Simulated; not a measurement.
# CuLaS2 (ordering on rocksalt): the band gap by level of theory

All numbers come from a plane-wave code. No magnetic order. The prototype was imposed, so other structures may be more stable.

An ordered 8-atom cell of CuLaS2 on the rocksalt lattice (I4_1/amd) (it has left that coordination), relaxed with r2SCAN. The symmetry is I4_1/amd (No. 141, tetragonal); conventional cell a = 5.838 Å, c = 10.270 Å, 21.88 Å³ an atom. Cu has 2 S at 2.32 Å; S has 1 Cu at 2.32 Å and 3 La at 2.81–2.93 Å; La has 6 S at 2.81–2.93 Å.

Relaxed lattice by functional, symmetry kept:

| functional | k mesh | a (Å) | c (Å) | volume (Å³/atom) |
| --- | --- | --- | --- | --- |
| PBE | 6×6×6 | 5.858 | 10.263 | 22.01 |
| r2SCAN | 6×6×6 | 5.838 | 10.270 | 21.88 |

On this one geometry the levels give:

| level | k mesh | gap (eV) | kind | edges | least direct gap (eV) |
| --- | --- | --- | --- | --- | --- |
| PBE+SOC | 6×6×6 | 0.57 | indirect | (-0.021, -0.464, 0.021) → M | 0.91 |
| r2SCAN | 6×6×6 | 0.73 | indirect | (-0.021, -0.464, 0.021) → M | 1.09 |
| HSE06 | 4×4×4 | 1.35 | indirect | (-0.021, -0.464, 0.021) → M | 1.84 |
| PBE0 | 4×4×4 | 2.05 | indirect | (-0.021, -0.464, 0.021) → M | 2.54 |

PBE+SOC: smearing of 0.02 eV; the others have fixed occupations.
Wave cutoffs: 420 eV, 500 eV (r2SCAN).
Points off the special ones are mesh points or PBE's searched band edges, reused at the other levels. PBE's own run along the path (0.58 eV) came before the search for the edges and missed one, so it isn't listed.

HSE06 gives an indirect gap of 1.35 eV, from k = (-0.021, -0.464, 0.021) to M; the least direct gap is 1.84 eV at k = (-0.021, -0.464, 0.021).

All these functionals give a gap of the same kind, indirect.

Only the levels marked +SOC include spin-orbit coupling.

Coordinates of k points refer to the reciprocal vectors of the primitive cell of the runs.

The meshes of the hybrids are coarse, so their gaps aren't converged to the digits shown.

Run times: 7 timed runs behind this (inputs of 8 atoms) took 13 s to 3.3 min of wall time each (median 54 s), on 2 threads of AMD EPYC 7R13 (Zen 3), plus one NVIDIA H100 GPU for 3 of the runs. Of these: PBE band structure, 13 s on 2 threads; r2SCAN single point, 16 s on 2 threads; r2SCAN relaxation, 54 s on 2 threads; PBE relaxation, 66 s on 2 threads; HSE06 single point, 2.9 min on one NVIDIA H100 GPU, with 2 threads; PBE0 single point, 3.3 min on one NVIDIA H100 GPU, with 2 threads. This isn't a like-for-like benchmark. The hosts were shared, and the program was a development build.
